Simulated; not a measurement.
## Computed Hubbard U of ThMn2Si2 under several protocols (linear response)

Space group I4/mmm (No. 139). a = 4.013 Å, b = 4.013 Å, c = 10.533 Å, α = 90.00°, β = 90.00°, γ = 90.00°
```csv
atom,site,symmetry,x,y,z
Th,2a,4/mmm,0.0000,0.0000,0.0000
Mn,4d,-4m2,0.0000,0.5000,0.2500
Si,4e,4mm,0.0000,0.0000,0.3759
```

Plane waves and PAW, scalar-relativistic (no spin–orbit coupling), 8×8×8 k-mesh, space group I4/mmm; spin: collinear, parallel start. U acts on the Th 5f shell and is computed by perturbation theory on the q mesh given, once or until it repeats.

Problem. What U results, and how much does the protocol matter?

Solution. 
| functional | mode | start | q mesh | projectors | cutoff (eV) | U (eV) | occupation in the last response cycle | gap with U | largest moment with U (μB) |
| --- | --- | --- | --- | --- | --- | --- | --- | --- | --- |
| PBE | one shot | U = 0 | 2×2×2 | all electron orthogonalised atomic | 420 | Th 5f: 2.06 | 0.56 | zero (metallic on this mesh) | 1.87 |
| PBE | self-consistent | U = 0 | 2×2×2 | all electron orthogonalised atomic | 420 | Th 5f: 1.84 | 0.42 | zero (metallic on this mesh) | 1.86 |
| PBE | one shot | U = 0 | 1×1×1 | all electron orthogonalised atomic | 420 | Th 5f: 1.89 | 0.56 | zero (metallic on this mesh) | 1.87 |
| PBEsol | one shot | U = 0 | 2×2×2 | all electron orthogonalised atomic | 420 | Th 5f: 2.06 | 0.55 | zero (metallic on this mesh) | 1.85 |
| PBE | one shot | U = 0 | 2×2×2 | all electron atomic | 420 | Th 5f: 1.35 | 0.91 | zero (metallic on this mesh) | 1.86 |

U is the difference of the inverse responses of the shell's occupation to a shift of its level, χ0⁻¹ − χ⁻¹. For the run that gives 1.35 eV: 1/(-0.3902) − 1/(-0.2553) = -2.56 + 3.92 = 1.36 eV (rounding, and the run's inverting the responses of all sites together, shift the last digit). χ0 is the response at fixed potentials; the self-consistent χ is smaller in size, because the electrons' repulsion opposes the change. With all else alike, changing the q mesh from 2×2×2 to 1×1×1 moves U by -0.17 eV; changing the projectors from all electron orthogonalised atomic to all electron atomic moves U by -0.71 eV; changing the functional from PBE to PBEsol leaves U the same to 0.01 eV; changing the mode from one shot to self-consistent moves U by -0.22 eV. The values for Th 5f spread over 0.7 eV, so a U holds for its own projectors and protocol alone.

Caveats: U still moves with the q mesh, and no finer one shows it settled; filled bands differ between k-points; only parallel moments were run, and the real order may differ; the cell was built from a structure type's sites at the measured volume.

Cost: 5 timed runs behind this (inputs of 5 atoms) took 47 s to 6.3 min of wall time each (median 1.7 min), on 8 threads of Arm Neoverse V1. Launch command: `dft run input.yaml --threads 8 --pin off --max-ram 12288MiB --backend cpu --events-out ev --progress --plain --runs-dir out`. The hosts were shared with other jobs. The program was a development build.
